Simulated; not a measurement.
**ScB2 (element-swapped structure): how the settings move a single-point run**

Question: which choices in the input matter for ScB2 (element-swapped structure)?

Method: reference: DFT PBE, plane waves, PAW, scalar-relativistic, no spin polarisation.

### Step 1. Starting point

It takes space group P6/mmm (No. 191, hexagonal). Conventional cell: a = 3.124 Å, b = 3.124 Å, c = 3.630 Å, α = 90.00°, β = 90.00°, γ = 120.00°. B (site symmetry -6m2) is surrounded by 3 B at 1.80 Å and 6 Sc at 2.56 Å. Sc (site symmetry 6/mmm) is surrounded by 12 B at 2.56 Å.

Coordinates:

```xyz
3
Lattice="3.1238 0.0000 0.0000 -1.5619 2.7053 0.0000 0.0000 0.0000 3.6303" Properties=species:S:1:pos:R:3 pbc="T T T"
B    -0.0002    1.8036    1.8152
B     1.5617    0.9017    1.8152
Sc    0.0000    0.0000    0.0000
```

### Step 2. Reference

Contents of input.yaml:

```yaml
crystal:
  lattice:
    - [3.123804, 0.0, 0.0]
    - [-1.561902, 2.705294, 0.0]
    - [0.0, 0.0, 3.630315]
  atoms:
    - { symbol: B, position: [0.3333, 0.6667, 0.5] }
    - { symbol: B, position: [0.6666, 0.3333, 0.5] }
    - { symbol: Sc, position: [0.0, 0.0, 0.0] }
  symmetry: { tolerance: 0.0003 }
kpoints:
  mp_grid: { grid: [7, 7, 5], shift: [0, 0, 0] }
magnetization:
  spin_polarized: false
scf:
  occupations: { method: fermi_dirac }
hamiltonian:
  pseudopotentials: { kind: paw }
  xc: pbe
basis:
  ecutwfc: 420
output:
  forces: true
  stress: true
  eigenvalues: true
```

Command:

```
dft run input.yaml --threads 1 --pin off --max-ram 2560MiB --backend cpu --events-out ev --progress --plain --runs-dir out
```

Standard output, shortened:

```text
Warning: the atoms were moved onto the symmetric positions of the space group found under crystal.symmetry.tolerance 3.0e-4 (fractional; no operation is sought that the atoms, as they stand in a round, miss by more than twice it, and no atom is moved by as much as it), and the run uses [...]
Warning: RAYON_NUM_THREADS=1 ignored (pool sized by the plan → 1); use --threads N
[...]
Pseudopotentials: kind: paw
Pseudopotential: B, paw, valence charge 3, recommended cutoff 420 eV (normal), B.paw
Pseudopotential: Sc, paw, valence charge 11, recommended cutoff 420 eV (normal), Sc.paw
Functional definition: PBE
[...]
Crystal: 3 atoms, lattice volume = 30.679 Å³
Basis set: ecut = 420 eV, 565 PW (Γ), exchange–correlation on 48×48×50 points (8 copies of the dense FFT grid, shifted against one another)
Bands: 13, of which v1, the nominal top of the filled ones, is band 9 counted from 1 (8 counted from 0)
Symmetry: 24 space group operations
Space group: P6/mmm (ITA 191), of the structure as read, at distance tolerance 9.4e-4 Å
k-points: 24 of 245
[...]
SCF iter   1: F=—  HF=-2450.166413 eV  |F-HF|=—  |Δ(HF+E_count)|=         —  Δρ=2.35e-3  dr2=2.21e-3  ethr=1.77e-3  ⟨swp⟩=4.3  Hψ=1533  notcnv=0
[...]
SCF iter   6: F=-2450.165311 eV  HF=-2450.165311 eV  |F-HF|=1.19e-10  |Δ(HF+E_count)|=   3.35e-9  Δρ=2.19e-6  dr2=1.02e-9  ethr=4.19e-11  ⟨swp⟩=1.1  Hψ=916  notcnv=0
[...]
SCF converged after 6 iterations
Free energy (F): -2450.165311 eV
[...]
E sigma→0 (E₀):  -2450.149561 eV
Entropy (-TS):   -0.031500 eV (-10.500 meV/atom)
Fermi energy:    11.902273 eV
[...]
--- Forces (eV/Å), atoms counted from 1 ---
  atom   1  B     -0.00000000    -0.00000000     0.00000000
  atom   2  B     -0.00000000     0.00000000     0.00000000
  atom   3  Sc    -0.00000000     0.00000000     0.00000000
[...]
--- Stress (GPa, compression-positive) ---
        1.088840       0.000000       0.000000
        0.000000       1.088840       0.000000
        0.000000       0.000000      -9.433409
  P = ⅓ Tr σ = -2.4186 GPa (-24.186 kbar)
--- Band table (eV; the first three rows and the last of 24) ---
  k-point 0: bands = ["-36.5502", "-15.2601", "-14.9507", "-14.9507", "0.2683", "9.9220", "11.2035", "11.2035", "11.2900", "15.8699", "15.8699", "16.3649", "16.3649"]
[...]
```

Wall time 1.6 s (1 thread, shared host); peak memory 0.33 GiB.

### Step 3. Changed: lower_state_search full, ecutrho_ratio 9

input.yaml, as its differences from that of step 2:

```diff
@@ -16,2 +16,3 @@
   occupations: { method: fermi_dirac }
+  lower_state_search: full
 hamiltonian:
@@ -21,2 +22,3 @@
   ecutwfc: 420
+  ecutrho_ratio: 9
 output:
```

Command:

```
dft run input.yaml --threads 1 --pin off --max-ram 2560MiB --backend cpu --events-out ev --progress --plain --runs-dir out
```

Standard output, shortened:

```text
Warning: the atoms were moved onto the symmetric positions of the space group found under crystal.symmetry.tolerance 3.0e-4 (fractional; no operation is sought that the atoms, as they stand in a round, miss by more than twice it, and no atom is moved by as much as it), and the run uses [...]
Warning: RAYON_NUM_THREADS=1 ignored (pool sized by the plan → 1); use --threads N
the run goes by scf.lower_state_search full: where its kind and settings allow, a search for a lower-energy state can add stability tests and further SCF calculations, which can take many times as long as the SCF (see the manual's entry of the key); standard usually adds fewer, off none
[...]
[... 4 set-up lines as earlier in the session ...]
[...]
Crystal: 3 atoms, lattice volume = 30.679 Å³
[...]
SCF iter   6: F=-2450.165311 eV  HF=-2450.165311 eV  |F-HF|=4.55e-13  |Δ(HF+E_count)|=  4.55e-13  Δρ=1.32e-9  dr2=8.98e-16  ethr=1.00e-12  ⟨swp⟩=1.0  Hψ=3690  notcnv=0
[...]
an SCF from the run's close, with 23 of the crystal's symmetry operations given up (123 k-points in place of 24), reached no lower state that the run goes on to. This is no proof of a minimum
SCF converged after 6 iterations
Free energy (F): -2450.165311 eV
[...]
E sigma→0 (E₀):  -2450.149561 eV
Entropy (-TS):   -0.031501 eV (-10.500 meV/atom)
Fermi energy:    11.902273 eV
[...]
--- Forces (eV/Å), atoms counted from 1 ---
  atom   1  B      0.00000000    -0.00000000     0.00000000
  atom   2  B      0.00000000     0.00000000     0.00000000
  atom   3  Sc    -0.00000000     0.00000000     0.00000000
[...]
--- Stress (GPa, compression-positive) ---
        1.088826       0.000000       0.000000
        0.000000       1.088826       0.000000
        0.000000       0.000000      -9.433439
  P = ⅓ Tr σ = -2.4186 GPa (-24.186 kbar)
--- Band table (eV; the first three rows and the last of 24) ---
  k-point 0: bands = ["-36.5501", "-15.2601", "-14.9507", "-14.9507", "0.2683", "9.9220", "11.2035", "11.2035", "11.2900", "15.8699", "15.8699", "16.3649", "16.3649"]
[...]
```

Wall time 23 s (1 thread, shared host); peak memory 0.44 GiB.

Changing the search for lower states and numerical grids hardly moves the energy: 0.0 meV/atom. Cost: 12 SCF cycles against 6, 23 s against 1.6 s.

### Step 4. Changing settings: mp_grid.grid [5, 5, 3], preconditioner local_kerker, accuracy high

input.yaml, as its differences from that of step 2:

```diff
@@ -11,3 +11,3 @@
 kpoints:
-  mp_grid: { grid: [7, 7, 5], shift: [0, 0, 0] }
+  mp_grid: { grid: [5, 5, 3], shift: [0, 0, 0] }
 magnetization:
@@ -16,2 +16,3 @@
   occupations: { method: fermi_dirac }
+  mixing: { preconditioner: local_kerker }
 hamiltonian:
@@ -25 +26,6 @@
   eigenvalues: true
+  write_density: true
+  write_potential: true
+  elf: true
+  volumetric_format: npy
+accuracy: high
```

Command:

```
dft run input.yaml --threads 1 --pin off --max-ram 2560MiB --backend cpu --events-out ev --progress --plain --runs-dir out
```

Standard output, shortened:

```text
Warning: the atoms were moved onto the symmetric positions of the space group found under crystal.symmetry.tolerance 3.0e-4 (fractional; no operation is sought that the atoms, as they stand in a round, miss by more than twice it, and no atom is moved by as much as it), and the run uses [...]
Warning: RAYON_NUM_THREADS=1 ignored (pool sized by the plan → 1); use --threads N
[...]
[... 4 set-up lines as earlier in the session ...]
[...]
Crystal: 3 atoms, lattice volume = 30.679 Å³
Basis set: ecut = 420 eV, 565 PW (Γ), exchange–correlation on 50×50×60 points (8 copies of the dense FFT grid, shifted against one another)
Bands: 13, of which v1, the nominal top of the filled ones, is band 9 counted from 1 (8 counted from 0)
[... 2 set-up lines as earlier in the session ...]
k-points: 10 of 75
[...]
SCF iter   1: F=—  HF=-2450.170379 eV  |F-HF|=—  |Δ(HF+E_count)|=         —  Δρ=3.13e-3  dr2=2.32e-3  ethr=1.77e-3  ⟨swp⟩=4.3  Hψ=628  notcnv=0
[...]
SCF iter   7: F=-2450.169630 eV  HF=-2450.169630 eV  |F-HF|=4.55e-13  |Δ(HF+E_count)|=  2.27e-11  Δρ=6.63e-8  dr2=5.55e-13  ethr=1.00e-12  ⟨swp⟩=4.6  Hψ=435  notcnv=0
[...]
SCF converged after 7 iterations
Free energy (F): -2450.169630 eV
[...]
E sigma→0 (E₀):  -2450.147353 eV
Entropy (-TS):   -0.044554 eV (-14.851 meV/atom)
Fermi energy:    11.805207 eV
[...]
--- Forces (eV/Å), atoms counted from 1 ---
  atom   1  B     -0.00000000    -0.00000000     0.00000000
  atom   2  B      0.00000000     0.00000000     0.00000000
  atom   3  Sc    -0.00000000     0.00000000     0.00000000
[...]
--- Stress (GPa, compression-positive) ---
        0.026805       0.000000       0.000000
        0.000000       0.026805       0.000000
        0.000000       0.000000      -8.129428
  P = ⅓ Tr σ = -2.6919 GPa (-26.919 kbar)
--- Band table (eV; the first three rows and the last of 10) ---
  k-point 0: bands = ["-36.5091", "-15.2246", "-14.9095", "-14.9095", "0.2431", "9.9052", "11.1847", "11.1847", "11.3096", "15.9017", "15.9017", "16.3772", "16.3772"]
[...]
```

It took 1.3 s on 1 thread, shared host; peak memory 0.33 GiB.

Changing the k-point mesh, mixing and accuracy level moves the energy by -1.4 meV/atom.

### Step 5. Changed: scf.algorithm direct_min, eigensolver.kind davidson, basis.precision f64

input.yaml, as its differences from that of step 2:

```diff
@@ -16,2 +16,4 @@
   occupations: { method: fermi_dirac }
+  algorithm: direct_min
+  eigensolver: { kind: davidson }
 hamiltonian:
@@ -21,2 +23,3 @@
   ecutwfc: 420
+  precision: f64
 output:
```

Command:

```
dft run input.yaml --threads 1 --pin off --max-ram 2560MiB --backend cpu --events-out ev --progress --plain --runs-dir out
```

Standard output, shortened:

```text
Warning: the atoms were moved onto the symmetric positions of the space group found under crystal.symmetry.tolerance 3.0e-4 (fractional; no operation is sought that the atoms, as they stand in a round, miss by more than twice it, and no atom is moved by as much as it), and the run uses [...]
Warning: RAYON_NUM_THREADS=1 ignored (pool sized by the plan → 1); use --threads N
[...]
[... 4 set-up lines as earlier in the session ...]
[...]
Crystal: 3 atoms, lattice volume = 30.679 Å³
Basis set: ecut = 420 eV, 565 PW (Γ), exchange–correlation on 48×48×50 points (8 copies of the dense FFT grid, shifted against one another)
Bands: 13, of which v1, the nominal top of the filled ones, is band 9 counted from 1 (8 counted from 0)
[... 2 set-up lines as earlier in the session ...]
k-points: 24 of 245
[...]
SCF iter   5: F=-2450.165311 eV  HF=-2450.165311 eV  |F-HF|=4.46e-10  |Δ(HF+E_count)|=   1.93e-8  Δρ=1.45e-6  dr2=7.74e-10  ethr=8.05e-10  ⟨swp⟩=3.5  Hψ=685  notcnv=0
[...]
SCF converged after 5 iterations
Stability not checked: this state was not tested for a lower state beside it, because a direct minimisation reached the state, and no test of it is asked (direct_minimisation; see scf.lower_state_search)
Free energy (F): -2450.165311 eV
[...]
E sigma→0 (E₀):  -2450.149561 eV
Entropy (-TS):   -0.031501 eV (-10.500 meV/atom)
Fermi energy:    11.902251 eV
[...]
--- Forces (eV/Å), atoms counted from 1 ---
  atom   1  B      0.00000000    -0.00000000     0.00000000
  atom   2  B     -0.00000000     0.00000000     0.00000000
  atom   3  Sc     0.00000000    -0.00000000     0.00000000
[...]
--- Stress (GPa, compression-positive) ---
        1.088780       0.000000       0.000000
        0.000000       1.088780       0.000000
        0.000000       0.000000      -9.433342
  P = ⅓ Tr σ = -2.4186 GPa (-24.186 kbar)
--- Band table (eV; the first three rows and the last of 24) ---
  k-point 0: bands = ["-36.5502", "-15.2601", "-14.9508", "-14.9508", "0.2683", "9.9220", "11.2035", "11.2035", "11.2900", "15.8698", "15.8698", "16.3648", "16.3648"]
[...]
```

Run time: 2.4 s. Hardware: 1 thread, shared host; peak memory 0.34 GiB.

Same state: the changed solver and arithmetic precision leaves the energy within 0.5 meV/atom. Cost: 5 SCF cycles against 6, 2.4 s against 1.6 s.

### Step 6. A further run, with the input changed

input.yaml, as its differences from that of step 2:

```diff
@@ -11,3 +11,3 @@
 kpoints:
-  mp_grid: { grid: [7, 7, 5], shift: [0, 0, 0] }
+  mp_grid: { grid: [7, 7, 5], shift: [0, 0, 0], kspacing: 0.3 }
 magnetization:
@@ -16,2 +16,3 @@
   occupations: { method: fermi_dirac }
+  max_iter: 80
 hamiltonian:
```

Command:

```
dft run input.yaml --threads 1 --pin off --max-ram 2560MiB --backend cpu --events-out ev --progress --plain --runs-dir out
```

Standard output:

```text
Error: invalid value for `kpoints.mp_grid.kspacing`: mutually exclusive with `grid` — set one or the other
```

Wall time 0.11 s (1 thread, shared host); peak memory 0.11 GiB.

### Step 7. Reading the log

Nothing was computed: the input was turned down at the start. Its message: «invalid value for `kpoints.mp_grid.kspacing`: mutually exclusive with `grid` — set one or the other»

The suspect setting: kpoints.mp_grid.kspacing is 0.3. The mesh can't be built from what was typed.

The cure: delete kpoints.mp_grid.kspacing.

### Step 8. All runs together

```csv
run,ending,energy change,pressure (GPa),gap (eV),force (eV/Å),cycles,time
reference,converged,0,-2.4,0.00,0.00,6,1.6 s
"1: lower_state_search full, ecutrho_ratio 9",converged,0.0 meV/atom,-2.4,0.00,0.00,12,23 s
"2: mp_grid.grid [5, 5, 3], preconditioner local_kerker, accuracy high",converged,-1.4 meV/atom,-2.7,0.00,0.00,7,1.3 s
"3: scf.algorithm direct_min, eigensolver.kind davidson, basis.precision f64",converged,0.0 meV/atom,-2.4,0.00,0.00,5,2.4 s
4: kspacing 0.3,refused,-,-,-,-,-,0.11 s
```

Times don't compare one to one where runs were asked for different outputs or read a saved state (see the inputs); cycles may leave out searches for a lower state.

Residual by cycle in the longest SCF loop of each run; runs are numbered as in the table. The quantity is the density residual dr2, in eV.

```csv
cycle,reference,run 1,run 2,run 3
1,0.00221,0.00221,0.00232,0.00224
2,0.00113,0.00113,4.3e-4,2.1e-4
3,4.7e-6,4.7e-6,1.7e-5,1.0e-5
4,1.2e-7,1.2e-7,3.5e-7,1.4e-7
5,7.1e-9,7.2e-9,5.1e-9,7.7e-10
6,1.0e-9,1.2e-9,3.2e-11,-
7,-,-,5.5e-13,-
```

Of the converged runs whose energies compare with the reference's, «mp_grid.grid [5, 5, 3], preconditioner local_kerker, accuracy high» moves the energy most (-1.4 meV/atom). 1 of the 4 altered inputs did not end normally.

The reference has limits of its own: it is run without spin, though an odd electron count or open d shells could carry moments; its mesh is coarse for a cell with so small a gap or none; the structure is made up and not relaxed.
